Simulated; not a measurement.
Below is a relaxed structure of InGaN2. The cell was found from a structure generator's guess, not taken from experiment.

Method: DFT PBE, scalar-relativistic, plane waves, PAW. Cutoff 420 eV, Γ-centred mesh, Gaussian smearing, no spin polarisation.

```cif
data_structure
_symmetry_space_group_name_H-M 'P 1'
_symmetry_Int_Tables_number 1
_cell_length_a 5.8361
_cell_length_b 5.8361
_cell_length_c 5.8361
_cell_angle_alpha 131.242
_cell_angle_beta 131.242
_cell_angle_gamma 71.429
_cell_volume 110.00
loop_
_atom_site_label
_atom_site_type_symbol
_atom_site_fract_x
_atom_site_fract_y
_atom_site_fract_z
_atom_site_occupancy
In1 In 0.50000 0.50000 0.00000 1
In2 In 0.25000 0.75000 0.50000 1
Ga1 Ga 0.00000 0.00000 0.00000 1
Ga2 Ga 0.75000 0.25000 0.50000 1
N1 N 0.87500 0.33943 0.96443 1
N2 N 0.37500 0.91057 0.03557 1
N3 N 0.66057 0.62500 0.53557 1
N4 N 0.08943 0.12500 0.46443 1
```

The zero of energy is the elements' standard structures at the same level (N₂ as a molecule); no fitted shifts are applied.

Question: Find its symmetry and describe it.

Answer: I-42d (No. 122), the chalcopyrite type. Conventional cell: a = 4.818 Å, c = 9.477 Å. In has 4 N at 2.18 Å; Ga is surrounded by 4 N at 1.98 Å; around N lie 2 Ga at 1.98 Å and 2 In at 2.18 Å.

Question: What is its formation energy per atom?

Answer: −0.133 eV/atom. A negative formation energy is needed for stability but isn't enough: competing phases decide.

Question: Is it a metal?

Answer: No, the gap on the 10×10×10 mesh is 0.32 eV.

The last run used a 10×10×10 mesh for its 8-atom cell and Gaussian smearing of 0.02 eV. Kohn–Sham gaps at this level usually fall short of measured ones. Small gaps are read on the mesh alone, and bands can cross between its points. A later test with randomly moved atoms came back to the same energy, though modes that don't fit the test's cell weren't probed.

Wall-clock times with 8 atoms in the input, where recorded: PBE single point, 3 s; PBE cell relaxation, 26 s. They ran on 4 threads of Arm Neoverse V2. Launch command: `dft run input.yaml --threads 4 --pin off --max-ram 8192MiB --backend cpu --events-out ev --progress --plain --runs-dir out`. This isn't a like-for-like benchmark. The hosts were shared with other jobs. The program was a development build.
